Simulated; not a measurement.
The calculation used DFT PBE, scalar-relativistic, plane waves, PAW. All cells share a 420 eV cutoff and Γ-centred k meshes spaced about 0.3 Å⁻¹ or finer (0.25 for metals, 2π included). No spin polarisation.

These relaxed cells of MgCd2O3 all derive from the rock-salt structure, more or less distorted, and differ in how Mg and Cd are arranged on its sites.

Cell 1.

```cif
data_structure
_symmetry_space_group_name_H-M 'P-3m1'
_symmetry_Int_Tables_number 164
_cell_length_a 3.2382
_cell_length_b 3.2382
_cell_length_c 8.0911
_cell_angle_alpha 90.000
_cell_angle_beta 90.000
_cell_angle_gamma 120.000
_cell_volume 73.47
loop_
_atom_site_label
_atom_site_type_symbol
_atom_site_symmetry_multiplicity
_atom_site_Wyckoff_symbol
_atom_site_fract_x
_atom_site_fract_y
_atom_site_fract_z
_atom_site_occupancy
Mg1 Mg 1 a 0.00000 0.00000 0.00000 1
Cd1 Cd 2 d 0.66667 0.33333 0.32323 1
O1 O 2 d 0.66667 0.33333 0.85864 1
O2 O 1 b 0.00000 0.00000 0.50000 1
```

Cell 2.

```cif
data_structure
_symmetry_space_group_name_H-M 'I4/mmm'
_symmetry_Int_Tables_number 139
_cell_length_a 3.2859
_cell_length_b 3.2859
_cell_length_c 13.8446
_cell_angle_alpha 90.000
_cell_angle_beta 90.000
_cell_angle_gamma 90.000
_cell_volume 149.48
loop_
_atom_site_label
_atom_site_type_symbol
_atom_site_symmetry_multiplicity
_atom_site_Wyckoff_symbol
_atom_site_fract_x
_atom_site_fract_y
_atom_site_fract_z
_atom_site_occupancy
Mg1 Mg 2 a 0.00000 0.00000 0.00000 1
Cd1 Cd 4 e 0.50000 0.50000 0.16544 1
O1 O 4 e 0.00000 0.00000 0.15618 1
O2 O 2 b 0.50000 0.50000 0.00000 1
```

Cell 3.

```cif
data_structure
_symmetry_space_group_name_H-M 'Immm'
_symmetry_Int_Tables_number 71
_cell_length_a 3.2292
_cell_length_b 4.6477
_cell_length_c 9.8657
_cell_angle_alpha 90.000
_cell_angle_beta 90.000
_cell_angle_gamma 90.000
_cell_volume 148.07
loop_
_atom_site_label
_atom_site_type_symbol
_atom_site_symmetry_multiplicity
_atom_site_Wyckoff_symbol
_atom_site_fract_x
_atom_site_fract_y
_atom_site_fract_z
_atom_site_occupancy
Mg1 Mg 2 a 0.00000 0.00000 0.00000 1
Cd1 Cd 4 i 0.00000 0.00000 0.66853 1
O1 O 4 j 0.50000 0.00000 0.85228 1
O2 O 2 d 0.00000 0.50000 0.00000 1
```

Question: Rank the orderings by energy per atom.

Answer: Cell 1 (P-3m1) is lowest; cell 3 (Immm) lies 16 meV/atom higher and cell 2 (I4/mmm) lies 39 meV/atom higher. Cell 1, 12.2 Å³/atom, gap 0.60 eV on its mesh: Mg has 6 O at 2.19 Å; Cd has 6 O at 2.35–2.38 Å; O on a site of symmetry 3m is surrounded by 3 Mg at 2.19 Å and 3 Cd at 2.38 Å; O on a site of symmetry -3m has 6 Cd at 2.35 Å. Cell 3, 12.3 Å³/atom, gap 0.35 eV on its mesh: Mg is surrounded by 4 O at 2.18 Å and 2 O at 2.32 Å; around Cd lie 6 O at 2.32–2.43 Å; O on a site of symmetry mm2 has 2 Mg at 2.18 Å and 4 Cd at 2.33–2.43 Å; O on a site of symmetry mmm is surrounded by 4 Cd at 2.32 Å and 2 Mg at 2.32 Å. Cell 2, 12.5 Å³/atom, gap 0.30 eV on its mesh: Mg has 2 O at 2.16 Å and 4 O at 2.32 Å; around Cd lie 5 O at 2.29–2.33 Å and 1 O at 2.47 Å; around O on a site of symmetry 4mm lie 1 Mg at 2.16 Å, 4 Cd at 2.33 Å and 1 Cd at 2.47 Å; O on a site of symmetry 4/mmm is surrounded by 2 Cd at 2.29 Å and 4 Mg at 2.32 Å. Another cell of the search lies lower still, by 24 meV/atom.

Kohn–Sham gaps at this level usually fall short of measured ones. Small gaps are read on the mesh alone, and bands can cross between its points. With atoms moved at random, cell 1 came back. Cell 2 and cell 3 had no clear such test and can be saddle points. Other orderings may lie lower. Some candidate types were left out of the draw beforehand, so a known form may be missing.

Cost: 4 of the runs behind this (PBE cell relaxation; inputs of 6 to 12 atoms) took 76 s to 11 min of wall time each, on one thread of Intel Xeon at 2.5 GHz (Skylake/Cascade Lake). Launch command: `dft run input.yaml --threads 1 --pin off --max-ram 2560MiB --backend cpu --events-out ev --progress --plain --runs-dir out`. The hosts were shared, so the times are rough. The program was a development build.
